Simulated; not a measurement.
# GdB6 in the CaB6-type structure

Computed with an electronic-structure code (plane waves, PAW, 420 eV cutoff): PBE, scalar-relativistic, collinear spin, 8×8×8 k-mesh, Gaussian smearing of 0.05 eV; PAW files: the program's generated set soft_2.

```yaml
crystal:
  lattice:
    - [4.11311, 0.00000, 0.00000]
    - [0.00000, 4.11311, 0.00000]
    - [0.00000, 0.00000, 4.11311]
  atoms:
    - { symbol: Gd, position: [0.00000, 0.00000, 0.00000] }
    - { symbol: B, position: [0.19918, 0.50000, 0.50000] }
    - { symbol: B, position: [0.80082, 0.50000, 0.50000] }
    - { symbol: B, position: [0.50000, 0.50000, 0.19918] }
    - { symbol: B, position: [0.50000, 0.50000, 0.80082] }
    - { symbol: B, position: [0.50000, 0.19918, 0.50000] }
    - { symbol: B, position: [0.50000, 0.80082, 0.50000] }
```

The start was a prototype's sites filled with these elements; the Crystallography Open Database holds the compound in this structure.

Magnetic state: ferromagnetic, site spin moments Gd 6.76 μB.

The cell is relaxed to zero pressure at this level.

Path: Γ–X–M–Γ–R–X | R–M, with Γ = (0.000, 0.000, 0.000), X = (0.000, 0.500, 0.000), M = (0.500, 0.500, 0.000), R = (0.500, 0.500, 0.500) in reciprocal vectors of the calculation's cell.

Bands as a text map, energy in eV from the Fermi level (dashes), each leg drawn with the same width, + spin up, o spin down, # both:
```
  3.71 |+  #   +++o#+oo   # ++ooooo###o++ ++### ooooo
  3.43 | +#+#++  o +#o ##o o+ + oo#+++#o o  ++++oo   
  3.14 |  +  o  oo+  +#  ooo+ o#+++++++###o ++ +++###
  2.86 |   + oooo#+++ +++  #o + o+     + +#o    +#+++
  2.57 | o  #  +++   +   + +# + + +   ++#  +     +#  
  2.29 | +ooo++ o+  oo#   + o  # o       #o       +##
  2.00 |oo+++o#+#ooo ++o    +oo+ +     o+ #+       ++
  1.71 | + + + o+ +++o o    +   o        + o         
  1.43 |+++   ++++   + +oo  o+#o       +  ++         
  1.14 | o          o  +o ooo   +       o            
  0.86 |  o        o    +ooo+ ++                     
  0.57 |o#oooooooooo#ooo##o##oooooo    ooooo     oooo
  0.29 |ooooooooooooooooo###oooooooooooo#oooooooooooo
  0.00 |-oo---------oo-oooooo-ooo-------o------------
 -0.29 |oo+        #     ooooo                       
 -0.57 |  o                                          
 -0.86 |   #      #                      #           
 -1.14 |     +++                           +         
 -1.43 |   +#ooo+#                        +o         
 -1.71 |###o o  o          ####           #          
 -2.00 | #   +oo##        + #  +           o         
 -2.29 |  #   ++          o   #o    ##     +###+     
 -2.57 |   #      #      + #       # ### #     o##+  
 -2.86 |    +     +##### o #    + #   # ##    #   o##
 -3.14 |    o+ ###o+ o o+ #    #o #   # + ##         
 -3.43 |     o#++  o#   #        +     +o  +   #     
 -3.71 |     # o##+ #   o##      #     o  +o         
 -4.00 |        o o#   ###      #       + o     #    
        Γ      X      M      Γ      R      XR       M
```

Task: By these bands, is it a metal or an insulator, and if it has a gap, where are the band edges on this path?

Result: A metal: bands cross the Fermi level.

It ran for 12 s on 4 threads of Intel(R) Xeon(R) 6975P-C (Granite Rapids) (shared host), peak memory 0.59 GiB.

Without a U the 4f levels of Gd lie too near the Fermi level, so their share of the states there, and what hangs on it, is overstated. Scalar-relativistic only: spin–orbit splittings of the heavy atoms' levels are missing. The run wasn't fully tested for a lower electronic state. Site moments are of spin, integrated over atomic spheres. No antiparallel order was tried.
